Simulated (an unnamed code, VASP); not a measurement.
Si3O2 in VASP and in the unnamed code

File INCAR:

```
PREC = Accurate
ENCUT = 600
EDIFF = 1E-7
ISMEAR = 0
SIGMA = 0.1
LREAL = F
LASPH = T
NELM = 100
ALGO = Normal
ISIF = 3
LWAVE = F
LCHARG = F
GGA = PE
IBRION = 2
NSW = 90
EDIFFG = -0.04
```

The input KPOINTS:

```
regular mesh
0
Gamma
  4 4 6
```

The input POSCAR:

```
Si3O2
1.0
    4.3536431400      0.0000000000      0.0000000000
    0.0000000000      4.3536431400      0.0000000000
    0.0000000000      0.0000000000      3.6017188900
Si O
3 2
Direct
    0.0000000000      0.0000000000      0.7784332000
    0.0000000000      0.0000000000      0.2215668000
    0.5000000000      0.5000000000      0.5000000000
    0.0000000000      0.5000000000      0.0465951200
    0.5000000000      0.0000000000      0.9534048800
```

Input for the unnamed code:

```yaml
crystal:
  lattice:
    - [4.35364314, 0.0, 0.0]
    - [0.0, 4.35364314, 0.0]
    - [0.0, 0.0, 3.60171889]
  atoms:
    - { symbol: Si, position: [0.0, 0.0, 0.7784332] }
    - { symbol: Si, position: [0.0, 0.0, 0.2215668] }
    - { symbol: Si, position: [0.5, 0.5, 0.5] }
    - { symbol: O, position: [0.0, 0.5, 0.04659512] }
    - { symbol: O, position: [0.5, 0.0, 0.95340488] }
basis:
  ecutwfc: 420
kpoints:
  mp_grid: { grid: [4, 4, 6] }
hamiltonian:
  xc: pbe
scf:
  occupations: { method: gaussian, width: 0.1 }
  lower_state_search: "off"
output:
  forces: true
  stress: true
  eigenvalues: true
relax:
  adjacent_minimum: "off"
  f_tol: 0.04
  max_steps: 70
  cell: { stress_tol: 0.4 }
```

Alike in both runs: task relaxation of cell and atoms; functional PBE; k mesh 4 × 4 × 6; occupations gaussian, width 0.1 eV; no spin polarisation.

|  | VASP | unnamed code |
| --- | --- | --- |
| version | VASP 6.6.1 | unnamed code |
| potentials or method | VASP PAW PBE potentials, release 64 (Si, O) | scalar-relativistic, plane waves, PAW |
| plane-wave cutoff (eV) | 600 | 420 |
| valence electrons in the cell | 24 | 24 |

|  | VASP | unnamed code | unnamed code less VASP |
| --- | --- | --- | --- |
| gap on the k mesh at the Fermi level, each at its own relaxed structure (eV) | none | none | - |
| relaxed volume (Å³/atom) | 10.64 | 13.96 | +3.318 |
| relaxed cell length with the largest relative difference (Å) | 3.015 | 3.497 | +0.4823 |
| energy change over the relaxation (meV/atom) | -2075 | -2151 | -75.8 |

A gap of «none» marks a metal or a gap that the smearing closes. One of these differences is far larger than is usual between the two programs; its cause wasn't traced.

Caveats: the k mesh is coarse (spacing up to 0.36 Å⁻¹), so the values aren't converged; the volume moved by over 15 % (VASP).

Cost of the runs:

- unnamed code: 257 s of wall time on 1 thread of an Intel Xeon at 2.5 GHz (Skylake/Cascade Lake), started by `dft run input.yaml --threads 1 --pin off --max-ram 2560MiB --backend cpu --events-out ev --progress --plain --runs-dir out`.

Each run was timed once on a shared host, so it is rough. The unnamed code's time covers its whole relaxation, of 24 steps. The unnamed code was a development build. These times show the scale of the cost.
